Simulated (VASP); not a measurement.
Here is a VASP 6.6.1 calculation.

The input INCAR:

```
ALGO     = Fast           # electronic algorithm
EDIFF    = 1E-6           # SCF threshold, eV
ENCUT    = 520            # plane-wave cutoff, eV
GGA      = PE             # functional
ISIF     = 2              # what is computed and relaxed
ISMEAR   = -1             # smearing method
LASPH    = T              # aspherical terms in the spheres
LCHARG   = T              # write CHGCAR
LELF     = T              # ELF
LREAL    = F              # projectors in reciprocal space
LVHAR    = T            
LWAVE    = F              # write WAVECAR
NBANDS   = 26             # bands
NELM     = 100            # most SCF steps
PREC     = Accurate       # precision mode
SIGMA    = 0.02           # smearing width, eV
```

Contents of KPOINTS:

```
k-points
0
Gamma
  12 12 4
```

The input POSCAR:

```
Ga2AsP
1.0
    3.8317933565      0.0000000000      0.0000000000
   -1.9158966783      3.3934250831      0.0000000000
    0.0000000000      0.0000000000      6.4588142234
P As Ga
1 1 2
Direct
    0.6641245415      0.3282490830     -0.0006980602
    0.3360834325      0.6721668650      0.4978060958
    0.6668310560      0.3336621119      0.6338693634
    0.3329609700      0.6659219401      0.1190226010
```

Potentials or basis: VASP PAW PBE potentials, release 64 (P, As, Ga_d).

Command:

```console
$ cat potpaw_PBE.64/P/POTCAR potpaw_PBE.64/As/POTCAR potpaw_PBE.64/Ga_d/POTCAR > POTCAR
$ mpirun -np 1 vasp_std > vasp.out
```

Task: Predict the band gap on the k mesh.

Result: 0.93 eV, direct.

Task: Estimate the largest force.

Result: 0.082 eV/Å.

Task: What does it give for the pressure?

Result: 4.7 GPa.

Forces on the atoms (eV/Å):
```
P    0.000 -0.008  0.004
As   0.000  0.012 -0.032
Ga   0.000 -0.010  0.081
Ga   0.000  0.006 -0.054
```

A k mesh can miss the band edges.

Time and hardware: the PBE single point behind this (4 atoms in its input) needed 3.3 min (wall time) on one MPI rank of AMD EPYC 9R45 (Zen 5). The host was shared, so the time is rough.
